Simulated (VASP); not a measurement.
Wanted: the native input for a VASP 6.6.1 run.

* Task: single point
* Functional: PBE
* Dispersion: D3(BJ)
* Potentials or basis: VASP PAW PBE potentials, release 64 (C, Ge_d, H)
* Cutoff: 520 eV
* k mesh: 9 × 9 × 1
* Occupations: gaussian, width 0.02 eV
* Spin: no spin polarisation
* Dipole correction: yes
* Further INCAR settings: ALGO = Fast; EDIFF = 1e-07; NBANDS = 18

The structure of GeH2C lies in POSCAR:

```
GeH2C
1.0
    3.2525142912      0.0000000000      0.0000000000
   -1.6262571456      2.8167600024      0.0000000000
    0.0000000000      0.0000000000     32.0000000000
C Ge H
1 1 2
Direct
    0.3333333333      0.6666666667      0.5096332159
    0.6666666667      0.3333333333      0.4904467564
    0.3333333333      0.6666666667      0.5440567117
    0.6666666667      0.3333333333      0.4421133160
```

The cell was built by a generator and needn't be a form met in nature.

These files were run (other wordings do the same):

INCAR

```
SYSTEM = GeH2C
PREC = Accurate
ENCUT = 520
EDIFF = 1E-7
ISMEAR = 0
SIGMA = 0.02
LREAL = .False.
LASPH = .True.
NELM = 60
ALGO = Fast
ISIF = 2
LWAVE = .False.
LCHARG = .False.
LDIPOL = .True.
IDIPOL = 3
DIPOL = 0.5 0.5 0.497
GGA = PE
IVDW = 12
NBANDS = 18
```

KPOINTS

```
Automatic mesh
0
Gamma
  9 9 1
  0 0 0
```

Potentials or basis: VASP PAW PBE potentials, release 64 (C, Ge_d, H).

Command:

```bash
$ cat potpaw_PBE.64/C/POTCAR potpaw_PBE.64/Ge_d/POTCAR potpaw_PBE.64/H/POTCAR > POTCAR
$ mpirun -np 1 vasp_std > vasp.out
```

It gave:

* Largest force: 0.034 eV/Å
* Band gap on the k mesh: 3.34 eV, direct
* Dispersion energy per atom: -0.079 eV

It took 110 s on 1 thread of Intel(R) Xeon(R) Platinum 8259CL CPU @ 2.50GHz (Skylake/Cascade Lake), with other jobs on the host, peak memory 0.41 GiB.
